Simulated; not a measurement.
A 10-atom cell of BaTi2PbO6 built on tetragonal BaTiO3 (relaxed group Pmm2): a relaxation of cell and atoms in a plane-wave code (PBEsol). The starting cell comes from a relaxation with PBE.

The input:
```yaml
crystal:
  lattice:
    - [3.8942572153, 0.0, 0.0]
    - [0.0, 7.7782333073, 0.0]
    - [0.0, 0.0, 4.6353081662]
  atoms:
    - { symbol: Ba, position: [0.5, 0.0, 0.3788274647] }
    - { symbol: Ti, position: [0.0, 0.7505069526, 0.8732103881] }
    - { symbol: O, position: [0.5, 0.7474162645, 0.965677093] }
    - { symbol: O, position: [0.0, 0.0, 0.95010523] }
    - { symbol: O, position: [0.0, 0.7537751112, 0.4945622399] }
    - { symbol: Pb, position: [0.5, 0.5, 0.3032206539] }
    - { symbol: Ti, position: [0.0, 0.2494930474, 0.8732103881] }
    - { symbol: O, position: [0.5, 0.2525837355, 0.965677093] }
    - { symbol: O, position: [0.0, 0.5, 0.9809532294] }
    - { symbol: O, position: [0.0, 0.2462248888, 0.4945622399] }
kpoints:
  mp_grid: { grid: [6, 4, 6] }
hamiltonian:
  xc: pbesol
scf:
  occupations: { method: fermi_dirac, width: 0.02 }
relax:
  f_tol: 0.005
  cell: {}
```

Run as `dft run input.yaml --threads 2 --pin off --max-ram 29491MiB --backend cpu --events-out ev --progress --plain --runs-dir out`. Wall time 4 min on 2 threads of AMD EPYC 7R13 Processor (Zen 3), on a shared host, load about 0.9 per core; peak host memory 0.76 GiB.

Q: What does the program print?

A: The log, with set-up remarks and timings taken out:
```
Functional definition: PBEsol
  exchange = pbesol_x
  correlation = pbesol_c
Crystal: 10 atoms, lattice volume = 140.406 Å³
Basis set: ecut = 420 eV, 2715 PW (Γ)
Bands: 52, of which v1, the nominal top of the filled ones, is band 42 counted from 1 (41 counted from 0)
Symmetry: 4 space group operations
Space group: Pmm2 (ITA 25)
k-points: 48 of 144 (time reversal used)
SCF iter   1: HF=-25942.895329 eV  Δρ=1.62e-2  dr2=3.19e-1
preconditioner: auto → Resta (q_TF=auto, 2.504 Å⁻¹)  ε∞=5.4  [insulator: Δε(μ)=1.931 eV  σ=0.020 eV  ℏωp=25.8 eV]
SCF iter   2: HF=-25942.827621 eV  Δρ=3.61e-3  dr2=2.09e-2
SCF iter   3: HF=-25942.824641 eV  Δρ=1.06e-3  dr2=1.25e-3
SCF iter   4: HF=-25942.824696 eV  Δρ=1.24e-4  dr2=2.50e-5
SCF iter   5: HF=-25942.824507 eV  Δρ=4.71e-5  dr2=2.92e-6
SCF iter   6: HF=-25942.824508 eV  Δρ=1.73e-5  dr2=3.93e-7
SCF iter   7: HF=-25942.824508 eV  Δρ=4.08e-6  dr2=2.82e-8
SCF 1 converged in 7 iterations: F = -25942.824508 eV  dr2 = 2.82e-8
relax step 1: F+E_penalty+E_count = -25942.82450795 eV  max|allowed force component| = 2.290e-1 eV/Å  Δτ_max = 0.0000 Å  P = -5.300 GPa  Ω = 140.406 Å³
SCF 2 converged in 7 iterations: F = -25942.929479 eV  dr2 = 5.92e-8
relax step 2: F+E_penalty+E_count = -25942.92947886 eV  max|allowed force component| = 6.324e-1 eV/Å  Δτ_max = 0.0850 Å  P = +2.400 GPa  Ω = 130.241 Å³
SCF 3 converged in 6 iterations: F = -25942.963364 eV  dr2 = 1.59e-7
relax step 3: F+E_penalty+E_count = -25942.96336445 eV  max|allowed force component| = 2.869e-1 eV/Å  Δτ_max = 0.0384 Å  P = -0.178 GPa  Ω = 133.280 Å³
SCF 4 converged in 6 iterations: F = -25942.995871 eV  dr2 = 2.43e-7
relax step 4: F+E_penalty+E_count = -25942.99587147 eV  max|allowed force component| = 3.408e-1 eV/Å  Δτ_max = 0.0513 Å  P = +0.269 GPa  Ω = 131.475 Å³
SCF 5 converged in 6 iterations: F = -25943.037935 eV  dr2 = 9.53e-7
relax step 5: F+E_penalty+E_count = -25943.03793478 eV  max|allowed force component| = 5.187e-1 eV/Å  Δτ_max = 0.0964 Å  P = +1.623 GPa  Ω = 127.396 Å³
SCF 6 converged in 6 iterations: F = -25942.968438 eV  dr2 = 3.41e-7
relax step 6: F+E_penalty+E_count = -25942.96843757 eV  max|allowed force component| = 7.401e-1 eV/Å  Δτ_max = 0.1078 Å  P = -0.994 GPa  Ω = 126.982 Å³  (rejected)
SCF 7 converged in 10 iterations: F = -25943.061305 eV  dr2 = 2.15e-11
relax step 7: F+E_penalty+E_count = -25943.06130506 eV  max|allowed force component| = 7.535e-2 eV/Å  Δτ_max = 0.0467 Å  P = -0.196 GPa  Ω = 126.825 Å³
[…]
relax step 14: F+E_penalty+E_count = -25943.04912948 eV  max|allowed force component| = 1.125e-1 eV/Å  Δτ_max = 0.0115 Å  P = -0.372 GPa  Ω = 125.933 Å³  (rejected)
SCF 15 converged in 8 iterations: F = -25943.050876 eV  dr2 = 3.37e-11
relax step 15: F+E_penalty+E_count = -25943.05087576 eV  max|allowed force component| = 9.701e-3 eV/Å  Δτ_max = 0.0055 Å  P = +0.052 GPa  Ω = 125.771 Å³
SCF 16 converged in 6 iterations: F = -25943.050450 eV  dr2 = 9.12e-10
relax step 16: F+E_penalty+E_count = -25943.05045012 eV  max|allowed force component| = 2.187e-3 eV/Å  Δτ_max = 0.0054 Å  P = -0.002 GPa  Ω = 125.904 Å³
SCF 17 converged in 6 iterations: F = -25943.047973 eV  dr2 = 6.51e-12
relax step 17: F+E_penalty+E_count = -25943.04797251 eV  max|allowed force component| = 2.179e-3 eV/Å  Δτ_max = 0.0000 Å  P = -0.029 GPa  Ω = 125.904 Å³  (SCF on a basis re-selected at this cell)
SCF 18 converged in 6 iterations: F = -25943.048280 eV  dr2 = 3.01e-10
relax step 18: F+E_penalty+E_count = -25943.04828042 eV  max|allowed force component| = 1.548e-3 eV/Å  Δτ_max = 0.0017 Å  P = -0.005 GPa  Ω = 125.832 Å³
SCF 19 converged in 8 iterations: F = -25943.048154 eV  dr2 = 3.76e-15
relax step 19: F+E_penalty+E_count = -25943.04815360 eV  max|allowed force component| = 1.555e-3 eV/Å  Δτ_max = 0.0000 Å  P = -0.006 GPa  Ω = 125.832 Å³  (SCF on a basis re-selected at this cell)
Free energy (F): -25943.048154 eV
Fermi energy:    11.229076 eV
--- Forces (eV/Å), atoms counted from 1 ---
  atom   1  Ba      0.00000      0.00000    -0.00006
  atom   2  Ti      0.00000      0.00156    -0.00083
  atom   3  O       0.00000    -0.00040    -0.00003
  atom   4  O       0.00000      0.00000    -0.00047
  atom   5  O       0.00000      0.00014      0.00093
  atom   6  Pb      0.00000      0.00000    -0.00031
  atom   7  Ti      0.00000    -0.00156    -0.00083
  atom   8  O       0.00000      0.00040    -0.00003
  atom   9  O       0.00000      0.00000      0.00071
  atom  10  O       0.00000    -0.00014      0.00093
--- Stress (GPa, compression-positive) ---
        0.002190       0.000000       0.000000
        0.000000       0.001921       0.000000
        0.000000       0.000000      -0.023393
  P = ⅓ Tr σ = -0.0064 GPa (-0.064 kbar)
--- Relaxed structure (16 steps of the walk, 13 accepted, 3 SCFs on fresh bases) ---
  F+E_penalty+E_count = -25943.04815360 eV   max|allowed force component| = 1.555e-3 eV/Å
  cell:  # Å, volume = 125.8324 Å³
    - [3.923309, 0.000000, 0.000000]
    - [0.000000, 7.835833, 0.000000]
    - [0.000000, 0.000000, 4.093124]
  atoms:
    - { symbol: Ba, position: [0.500000, 0.000000, 0.415824] }
    - { symbol: Ti, position: [0.000000, 0.748196, 0.895508] }
    - { symbol: O, position: [0.500000, 0.747591, 0.951814] }
    - { symbol: O, position: [0.000000, 0.000000, 0.938383] }
    - { symbol: O, position: [0.000000, 0.749420, 0.455484] }
    - { symbol: Pb, position: [0.500000, 0.500000, 0.353287] }
    - { symbol: Ti, position: [0.000000, 0.251804, 0.895508] }
    - { symbol: O, position: [0.500000, 0.252409, 0.951814] }
    - { symbol: O, position: [0.000000, 0.500000, 0.966902] }
    - { symbol: O, position: [0.000000, 0.250580, 0.455484] }
```
Only the leading digits can be foreseen; the rest is this run's record.

The walk took 16 steps and changed the volume by -10.4 %. The last SCF, on a fresh basis, lies 22.4 meV an atom below the first. Final cell: the symmetry is Pmm2 (No. 25, orthorhombic); a = 3.923 Å, b = 7.836 Å, c = 4.093 Å in the conventional setting, 12.58 Å³ an atom. Around Ba lie 12 O at 2.74–2.95 Å; around Ti lie 6 O at 1.80–2.29 Å; around O lie 2 Ti at 1.98 Å and 1 Pb at 2.54 Å and 2 Ba at 2.74–2.95 Å; around O lie 2 Ti at 1.98 Å and 4 Ba at 2.77–2.90 Å; around O lie 2 Ti at 1.80–2.29 Å and 2 Ba at 2.78 Å; around Pb lie 4 O at 2.52–2.54 Å; around O lie 2 Ti at 1.97 Å and 2 Pb at 2.52 Å.

No spin polarisation and no zero-point or thermal motion; the cell was built from a prototype and may be hypothetical.
